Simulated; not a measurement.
Input

```yaml
crystal:
  lattice:
    - [3.5410944013, 0.0, 0.0]
    - [-1.7705472007, 3.0666777087, 0.0]
    - [0.0, 0.0, 5.6485348662]
  atoms:
    - { symbol: Gd, position: [0.3333333333, 0.6666666667, 0.25], spin: 7.22, spin_axis: [0, 0, 1] }
    - { symbol: Gd, position: [0.6666666667, 0.3333333333, 0.75], spin: -7.22, spin_axis: [0, 0, 1] }
hamiltonian:
  xc: pbesol
  pseudopotentials:
    kind: paw_fr
    paw:
      Gd: "pseudopotentials/Gd.paw"
basis:
  ecutwfc: 420
  fft_grid_basis: typed
kpoints:
  mp_grid: { grid: [10, 10, 6], shift: [0, 0, 0] }
magnetization:
  noncollinear: true
  spin_orbit: true
scf:
  occupations: { method: fermi_dirac, width: 0.05 }
```

Output

```
Warning: the record states the generating functional pbe (its physics header spells it `PBE`), which answers neither for hamiltonian.xc's functional nor for the pbesol family's — results may be inconsistent (PPs are generated against a specific XC)
band count auto-derived: 60, from the close of a first SCF at 44 (N_el = 36.0; filled up to band 36; 44 by the electrons, moments and atoms)
Engine: dft, aarch64-unknown-linux-gnu
Pseudopotentials: kind: paw_fr
Pseudopotential: Gd, paw_fr, valence charge 18, recommended cutoff 420 eV (normal) 
Functional definition: PBEsol
  exchange = pbesol_x
  correlation = pbesol_c
Crystal: 2 atoms, lattice volume = 61.340 Å³
Basis set: ecut = 420 eV, 1177 PW (Γ)
Bands: 44, of which v1, the nominal top of the filled ones, is band 36 counted from 1 (35 counted from 0)
Symmetry: 12 space group operations + 12 with time reversal
Magnetic group: BNS 194.266 (UNI 1496), of the structure as read, at distance tolerance 3.9e-5 Å
k-points: 88 of 600
Projection manifold: j_resolved (fully-relativistic pseudo-atomic orbitals)
Non-local potential: Gd, projectors of the file, l = 0: 3, l = 1: 4, l = 2: 4, l = 3: 6
PAW form: soft (Blöchl's): semilocal exchange-correlation on the pseudo side does not see the compensation charge
PAW frozen core: Gd, regenerated for the run's functional, and the local potential with it (the file was generated under x = pbe(κ = 0.804, μ = 0.2195149727645171), c = pbe(β = 0.06672455060314922))
PAW one-centre angular grid: Gd, 590 points (default); XC on 64 Gauss nodes
Initial density: superposition of atomic densities (chi_scale 0.1, normalization cell)
Starting moments: Σ|m| = 14.44 μB on 2 of 2 sites
Initial wavefunctions: pseudopotential atomic-orbital guess
Functional: x = pbesol(κ = 0.804, μ = 0.12345679012345678), c = pbesol(β = 0.046)
SCF iter   1: F=—  HF=-18471.533403 eV  |F-HF|=—  |Δ(HF+E_count)|=         —  Δρ=5.09e-1  dr2=2.88e0  dr2_m=3.64e1  ethr=3.10e-3  |M|=1.27e-15 ∫|m|=1.51e1 μB  |m|>n=0.0e0 m-floor=0.0e0 τ_xc=1.5e-14 mc-row=0.0e0 uncertified=8  β_m=1.00  ⟨swp⟩=6.1  Hψ=20678  notcnv=0
spin=Noncollinear: Kerker preconditioning applied to the charge; magnetization (m_x, m_y, m_z) channels mix plain (no charge-response kernel on spin).
SCF iter   2: F=—  HF=-18464.534436 eV  |F-HF|=—  |Δ(HF+E_count)|=    7.00e0  Δρ=2.30e-2  dr2=3.24e-2  dr2_m=7.47e-2  ethr=3.10e-3  |M|=4.23e-15 ∫|m|=1.44e1 μB  |m|>n=8.7e-5 m-floor=8.7e-5 τ_xc=2.3e-2 mc-row=8.7e-5  β_m=0.30  ⟨swp⟩=6.3  Hψ=10737  notcnv=0  defer=10
SCF iter   3: F=—  HF=-18470.783781 eV  |F-HF|=—  |Δ(HF+E_count)|=    6.25e0  Δρ=3.42e-2  dr2=5.84e-1  dr2_m=1.64e-1  ethr=8.99e-5  |M|=3.61e-15 ∫|m|=1.48e1 μB  |m|>n=0.0e0 m-floor=0.0e0 τ_xc=1.3e-2 mc-row=0.0e0  β_m=1.00  ⟨swp⟩=5.8  Hψ=10691  notcnv=0  defer=12
SCF iter   4: F=—  HF=-18472.837311 eV  |F-HF|=—  |Δ(HF+E_count)|=    2.05e0  Δρ=3.03e-2  dr2=3.99e-1  dr2_m=6.21e-2  ethr=8.99e-5  |M|=2.58e-17 ∫|m|=1.43e1 μB  |m|>n=0.0e0 m-floor=0.0e0 τ_xc=7.6e-3 mc-row=0.0e0  β_m=0.30  ⟨swp⟩=8.2  Hψ=13939  notcnv=0  defer=40
SCF iter   5: F=—  HF=-18474.395438 eV  |F-HF|=—  |Δ(HF+E_count)|=    1.56e0  Δρ=1.43e-2  dr2=1.13e-2  dr2_m=2.87e-2  ethr=8.99e-5  |M|=2.66e-15 ∫|m|=1.47e1 μB  |m|>n=0.0e0 m-floor=0.0e0 τ_xc=7.9e-3 mc-row=0.0e0  β_m=1.00  ⟨swp⟩=5.0  Hψ=9665  notcnv=0  defer=11
...
SCF iter   2: F=-18475.829506 eV  HF=-18475.829506 eV  |F-HF|=5.27e-9  |Δ(HF+E_count)|=   2.31e-7  Δρ=5.49e-6  dr2=2.25e-8  dr2_m=4.33e-9  ethr=7.46e-11  |M|=6.29e-16 ∫|m|=1.47e1 μB  |m|>n=0.0e0 m-floor=0.0e0 τ_xc=2.6e-3 mc-row=0.0e0  ⟨swp⟩=7.8  Hψ=21809  notcnv=0
SCF 2 converged in 2 iterations: F = -18475.829506 eV  dr2 = 2.25e-8
SCF converged after 19 iterations (17 of them on 44 bands)
Magnetization: |M| = 0.0000 μB,  M = (+0.0000, +0.0000, +0.0000) μB
Absolute magnetization: 14.6821 μB (∫|m|, with the PAW one-centre terms)
  site 0: m = (-0.0000, -0.0000, +7.1729) μB, |m| = 7.1729 μB  (R = 1.44 Å)
  site 1: m = (+0.0000, +0.0000, -7.1729) μB, |m| = 7.1729 μB  (R = 1.44 Å)
Free energy (F): -18475.829506 eV
Harris-Foulkes:  -18475.829506 eV  (|F-HF|=5.27e-9)
Internal energy: -18475.806041 eV  (E = F + TS)
E sigma→0 (E₀):  -18475.817773 eV
Entropy (-TS):   -0.023465 eV (-11.733 meV/atom)
Fermi energy:    13.160263 eV
--- Per-component energies (eV) ---
  E_band       = -23.924967
  E_kinetic    = 807.503592
  E_local      = -4080.099840  (includes V_loc(G=0)·N_el)
  E_nonlocal   = 585.745370
  E_hartree    = 1690.182781
  E_xc         = -462.141542
  E_vxc        = -503.614151  (∫ρ·V_xc dr)
  E_paw        = -12713.932639  (= ΣΔE_a)
  E_vpaw       = -213.833692  (= ΣTr[D̂ρ^β])
  E_aug_tail   = 0.000000  (compensation charges beyond the density's cutoff)
  E_ewald      = -4304.388906
  E_core_change = 1.325144  (= ΣΔE_core)
  E_smearing   = -0.023465  (= −TS)
  E_closure    = 0.000000  (closes the sum)
  Σ components = -18475.829506   (vs F -18475.829506, Δ=0.00e0)
--- Band table (eV; the first three rows and the last of 88) ---
  k-point 0: bands = ["-31.7007", "-31.7007", "-28.6060", "-28.6060", "-11.5386", "-11.5386", "-10.8539", "-10.8539", "-7.5670", "-7.5670", "-6.8261", "-6.8261", "-5.9762", "-5.9762", "-5.2523", "-5.2523", "8.4321", "8.4321", "8.4821", "8.4821", "8.6022", "8.6022", "8.7431", "8.7431", "8.8085", "8.8085", "8.9618", "8.9618", "9.0376", "9.0376", "9.1562", "9.1562", "11.0908", "11.0908", "13.5887", "13.5887", "13.7095", "13.7095", "13.8124", "13.8124", "13.8834", "13.8834", "14.0345", "14.0345", "14.0867", "14.0867", "14.3064", "14.3064", "14.8299", "14.8299", "15.0083", "15.0083", "15.1185", "15.1185", "15.3701", "15.3701", "16.0167", "16.0167", "16.2613", "16.2613"]
  k-point 1: bands = ["-31.7005", "-31.7005", "-28.6064", "-28.6064", "-11.5305", "-11.5305", "-10.8583", "-10.8583", "-7.5664", "-7.5664", "-6.7903", "-6.7903", "-6.0297", "-6.0297", "-5.2532", "-5.2532", "8.4719", "8.4719", "8.6032", "8.6032", "8.6571", "8.6571", "8.7431", "8.7431", "8.8059", "8.8059", "8.9618", "8.9618", "9.0386", "9.0386", "9.1567", "9.1567", "11.0517", "11.0517", "13.5785", "13.5785", "13.7167", "13.7167", "13.7591", "13.7591", "13.8935", "13.8935", "14.0580", "14.0580", "14.1022", "14.1022", "14.3047", "14.3047", "14.7237", "14.7237", "14.8355", "14.8355", "14.8942", "14.8942", "15.2186", "15.2186", "15.7889", "15.7889", "15.9543", "15.9543"]
  k-point 2: bands = ["-31.7002", "-31.7002", "-28.6071", "-28.6071", "-11.5141", "-11.5141", "-10.8675", "-10.8675", "-7.5652", "-7.5652", "-6.6988", "-6.6988", "-6.1564", "-6.1564", "-5.2550", "-5.2550", "8.4743", "8.4743", "8.6050", "8.6050", "8.7430", "8.7430", "8.8007", "8.8007", "8.9617", "8.9617", "9.0405", "9.0405", "9.1564", "9.1564", "9.2306", "9.2306", "10.8097", "10.8097", "13.5051", "13.5051", "13.6292", "13.6292", "13.7319", "13.7319", "13.9185", "13.9185", "14.1117", "14.1117", "14.1245", "14.1245", "14.3022", "14.3022", "14.5120", "14.5120", "14.5700", "14.5700", "14.7424", "14.7424", "14.8637", "14.8637", "15.4555", "15.4555", "15.5862", "15.5862"]
  k-point 87: bands = ["-31.6407", "-31.6407", "-28.5331", "-28.5331", "-11.7818", "-11.7818", "-10.9469", "-10.9469", "-8.0800", "-8.0800", "-6.9518", "-6.9518", "-6.1813", "-6.1813", "-5.8052", "-5.8052", "8.4806", "8.4806", "8.6177", "8.6177", "8.7031", "8.7031", "8.8659", "8.8659", "8.9054", "8.9054", "9.0407", "9.0407", "9.1512", "9.1512", "12.3473", "12.3473", "12.3579", "12.3579", "12.9212", "12.9212", "13.1318", "13.1318", "13.3693", "13.3693", "13.6743", "13.6743", "13.8581", "13.8581", "14.0364", "14.0364", "14.0418", "14.0418", "14.2347", "14.2347", "14.2862", "14.2862", "14.3803", "14.3803", "14.7300", "14.7300", "16.1447", "16.1447", "16.6068", "16.6068"]
```

The f occupation was not exhaustively searched.

Run time: the run behind this (2 atoms in its input) took 1.8 min on 4 threads (processor not recorded). The program was a development build.
